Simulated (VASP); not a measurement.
# Ge: free atom by spin multiplicity

Ge, atom in box, 1 atom in the cell. R2SCAN, fixed spin multiplicity; PAW potentials Ge_d (PBE set).

Vacuum (Å): 15.

## Input

INCAR.step1:
```
SYSTEM = Ge
PREC = Accurate ; ENCUT = 700
EDIFF = 1E-5 ; NELM = 70
ALGO = All ; ISMEAR = 0
SIGMA = 0.002 ; LREAL = .FALSE.
LASPH = .TRUE. ; LMAXMIX = 4
LORBIT = 11 ; LWAVE = .FALSE.
LCHARG = .FALSE. ; METAGGA = R2SCAN
LMIXTAU = .TRUE. ; ISYM = 0
ISPIN = 2 ; NBANDS = 17
NUPDOWN = 0 ; MAGMOM = 0
```

INCAR.step2, as INCAR.step1 but for:
```
- NUPDOWN = 0
- MAGMOM = 0
+ NUPDOWN = 2
+ MAGMOM = 2
```

INCAR.step3 changes the same tags again: MAGMOM = 4; NUPDOWN = 4.

KPOINTS:
```
k-points
0
Gamma
  1 1 1
```

POSCAR:
```
Ge
1.0
   15.0000000000      0.0000000000      0.0000000000
    0.0000000000     15.3000000000      0.0000000000
    0.0000000000      0.0000000000     15.6000000000
Ge
1
Direct
    0.5000000000      0.5000000000      0.5000000000
```

Commands (each step's output is kept before the next begins):
```
cat potpaw_PBE.64/Ge_d/POTCAR > POTCAR
cp INCAR.step1 INCAR
mpirun -np 4 vasp_gam > vasp.out
rm WAVECAR CHG
cp INCAR.step2 INCAR
mpirun -np 4 vasp_gam > vasp.out
rm WAVECAR CHG
cp INCAR.step3 INCAR
mpirun -np 4 vasp_gam > vasp.out
```

## Result

- Unpaired electrons plus one, at the lowest energy: 3
- Energy of the lowest multiplicity (eV, against VASP's reference atom): -10.00

Energy by multiplicity:

| Unpaired electrons plus one | Energy (eV) | Whole occupations |
|---|---|---|
| 1 | 0.244 | yes |
| 3 | 0.000 | yes |
| 5 | 5.060 | yes |

Limits: A fixed number of unpaired electrons doesn't make a pure spin state.

VASP 6.6.1 took 972 s on 4 cores (Intel Xeon 6975P-C (Granite Rapids)), a shared host.
